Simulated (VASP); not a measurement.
PtS: single point with LDA

The system is PtS.

```
Pt S
1.0
     0.00000    2.89541    2.89541
     2.89541    0.00000    2.89541
     2.89541    2.89541    0.00000
Pt S
1 1
Direct
  0.00000 0.00000 0.00000
  0.25000 0.25000 0.25000
```

The cell comes from a database or a generator and needn't be the stable form of this composition.

```
Program             : VASP 6.6.1
Task                : single point
Functional          : LDA
Potentials or basis : VASP PAW LDA potentials, release 64 (Pt, S)
Cutoff              : 520 eV
k mesh              : 6 × 6 × 6
Occupations         : gaussian, width 0.05 eV
Spin                : collinear spin, ferromagnetic start
Starting moments    : [0.5, 0.0] μB
Fixed moment        : 1 μB
```

| Quantity | Value |
| --- | --- |
| Pressure | -18.3 GPa |
| Net moment | 1.00 μB per cell |
| Site moments | Pt +0.59; S +0.22 μB |
| Valence electrons inside the program's atomic spheres | Pt 8.97; S 3.50 |

It took 9.7 s on 1 thread of AMD EPYC 9R45 (Zen 5) (shared host), peak memory 0.13 GiB.

Caveat: the total moment is fixed, so each spin has its own Fermi level. The run has no spin-orbit coupling, so splittings on Pt are missing.
